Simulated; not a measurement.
Computed with DFT PBE, scalar-relativistic, plane waves, PAW. Settings: cutoff 420 eV, Γ-centred meshes spaced at most about 0.3 Å⁻¹, and about 0.25 Å⁻¹ or finer for metals (2π included), Gaussian smearing. No spin polarisation.

All energies are static (0 K, no zero-point motion).

Two forms of Hf7Cl were relaxed alike.

A.

```cif
data_structure
_symmetry_space_group_name_H-M 'P-6m2'
_symmetry_Int_Tables_number 187
_cell_length_a 3.2161
_cell_length_b 3.2161
_cell_length_c 19.3039
_cell_angle_alpha 90.000
_cell_angle_beta 90.000
_cell_angle_gamma 120.000
_cell_volume 172.92
loop_
_atom_site_label
_atom_site_type_symbol
_atom_site_symmetry_multiplicity
_atom_site_Wyckoff_symbol
_atom_site_fract_x
_atom_site_fract_y
_atom_site_fract_z
_atom_site_occupancy
Hf1 Hf 2 h 0.33333 0.66667 0.89138 1
Hf2 Hf 2 h 0.33333 0.66667 0.63052 1
Hf3 Hf 1 b 0.00000 0.00000 0.50000 1
Hf4 Hf 2 g 0.00000 0.00000 0.23653 1
Cl1 Cl 1 a 0.00000 0.00000 0.00000 1
```

B.

```cif
data_structure
_symmetry_space_group_name_H-M 'P-3m1'
_symmetry_Int_Tables_number 164
_cell_length_a 3.2144
_cell_length_b 3.2144
_cell_length_c 19.5426
_cell_angle_alpha 90.000
_cell_angle_beta 90.000
_cell_angle_gamma 120.000
_cell_volume 174.87
loop_
_atom_site_label
_atom_site_type_symbol
_atom_site_symmetry_multiplicity
_atom_site_Wyckoff_symbol
_atom_site_fract_x
_atom_site_fract_y
_atom_site_fract_z
_atom_site_occupancy
Hf1 Hf 2 d 0.33333 0.66667 0.11348 1
Hf2 Hf 2 c 0.00000 0.00000 0.23779 1
Hf3 Hf 2 d 0.33333 0.66667 0.37085 1
Hf4 Hf 1 b 0.00000 0.00000 0.50000 1
Cl1 Cl 1 a 0.00000 0.00000 0.00000 1
```

Question: Which would you expect to be lower, and how large is the difference?

Answer: A is lower, by 30 meV/atom. A has space group P-6m2 (No. 187), 21.6 Å³/atom and no gap on its mesh; B has space group P-3m1 (No. 164), 21.9 Å³/atom and no gap. Counting Hf atoms around Cl (those within 1.25 times the shortest such distance or 1.15 times the sum of covalent radii, 1.27 where that leaves under three), A and B both have Cl 6. Both come from invented guesses.

Spin–orbit coupling, which can matter for Hf, is left out. A magnetic state wasn't ruled out in cells without spin, among them P-6m2, P-3m1. Cells relaxed within their symmetry can be saddle points.
